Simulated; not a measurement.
# Na4ICl3: a bulk modulus from differences

The structure comes from a generated guess, relaxed at this level; another structure or a mixture of phases may lie lower.

Theory: DFT PBE, scalar-relativistic, plane waves, PAW. Cutoff 420 eV, Γ-centred 4×4×6 mesh (8-atom cell), Gaussian smearing of 0.02 eV, no spin polarisation.

```cif
data_structure
_symmetry_space_group_name_H-M 'P 1'
_symmetry_Int_Tables_number 1
_cell_length_a 7.2580
_cell_length_b 7.2580
_cell_length_c 4.1993
_cell_angle_alpha 90.000
_cell_angle_beta 90.000
_cell_angle_gamma 109.361
_cell_volume 208.70
loop_
_atom_site_label
_atom_site_type_symbol
_atom_site_fract_x
_atom_site_fract_y
_atom_site_fract_z
_atom_site_occupancy
Na1 Na 0.24005 0.75995 0.00000 1
Na2 Na 0.75995 0.24005 0.00000 1
Na3 Na 0.77070 0.77070 0.50000 1
Na4 Na 0.22930 0.22930 0.50000 1
I1 I 0.50000 0.50000 0.00000 1
Cl1 Cl 0.50000 0.00000 0.50000 1
Cl2 Cl 0.00000 0.50000 0.50000 1
Cl3 Cl 0.00000 0.00000 0.00000 1
```

The cell was set to several volumes, with shape and atoms relaxed at each where symmetry leaves them free. Pressure is positive in compression, and energies count from the lowest row.

```tsv
row	V (Å³/atom)	P (GPa)	ΔE (meV/atom)	gap on mesh (eV)
1	22.957	3.54	30.8	3.76
2	23.740	2.42	16.3	3.69
3	24.523	?	?	?
4	25.305	0.68	1.6	3.57
5	26.088	0.01	0.0	3.50
6	26.870	-0.56	1.4	3.46
7	27.653	-1.04	5.3	3.42
8	28.697	-1.56	13.8	3.36
```

Question: Find B = −V·ΔP/ΔV from rows 4 and 6 and from rows 1 and 2, and from the two its slope B′ and its value B0 at zero pressure.

Answer: Rows 4 and 6 give −(25.305 + 26.870)/2 × (-0.56 − (0.68))/(26.870 − 25.305) = 20.7 GPa at a mean pressure of 0.06 GPa. Rows 1 and 2 give −(22.957 + 23.740)/2 × (2.42 − (3.54))/(23.740 − 22.957) = 33.4 GPa at a mean pressure of 2.98 GPa. So B′ = (33.4 − 20.7)/(2.98 − (0.06)) = 4.35 and B0 = 20.7 − 4.35 × (0.06) = 20.4 GPa. A third-order Birch–Murnaghan fit to all the energies gives B0 = 20.5 GPa and B′ = 4.6.

Question: Estimate the pressure and energy of row 3.

Answer: From row 5, V0 = 26.088 × (1 + (0.01)/20.4) = 26.101 Å³/atom. Murnaghan's form P = (B0/B′)·[(V0/V)^B′ − 1] gives (20.4/4.35) × [(26.101/24.523)^4.35 − 1] = 1.46 GPa; the computed pressure is 1.48 GPa, so the estimate is off by -0.02 GPa. The work of compression from row 4, with the mean of the two pressures, gives ΔE = 1.6 + (1.46 + 0.68)/2 × (25.305 − 24.523)/160.2 × 1000 = 6.8 meV/atom (1 eV/Å³ = 160.2 GPa); the computed value is 6.9 meV/atom.

Question: Fit the gap against pressure through the other rows and estimate it at the computed pressure of row 3.

Answer: Over the 7 rows the mean pressure is 0.4986 GPa and the mean gap is 3.537 eV. The sums of products of deviations are S_xx = 20.94 and S_xy = 1.622, so the slope is 1.622/20.94 = 0.07746 (r = 1.00, rms misfit 0.01 eV). At 1.48 GPa the line gives 3.537 + (0.07746) × (1.48 − 0.4986) = 3.61 eV. The computed value is 3.62 eV, so the line is off by -0.01 eV, no more than the largest miss among the fitted rows (0.02 eV).

These runs have no spin–orbit coupling, which can matter for I. Kohn–Sham gaps at this level usually fall short of measured ones. The missing spin–orbit coupling can work the other way here. All volumes keep the k mesh of the relaxed cell. A later test with randomly moved atoms came back to the same energy, though modes that don't fit the test's cell weren't probed.

Wall time of the runs with 8 atoms in the input, where recorded: PBE cell relaxation (2 runs), 41 s to 2.4 min each; PBE fixed-volume relaxation (7 runs), 65 s to 2.6 min each. They ran on one thread of AMD EPYC (Zen 3). Launch command: `dft run input.yaml --threads 1 --pin off --max-ram 2560MiB --backend cpu --events-out ev --progress --plain --runs-dir out`. The times give a sense of scale, and aren't a controlled comparison. The hosts were shared, and the program was a development build.
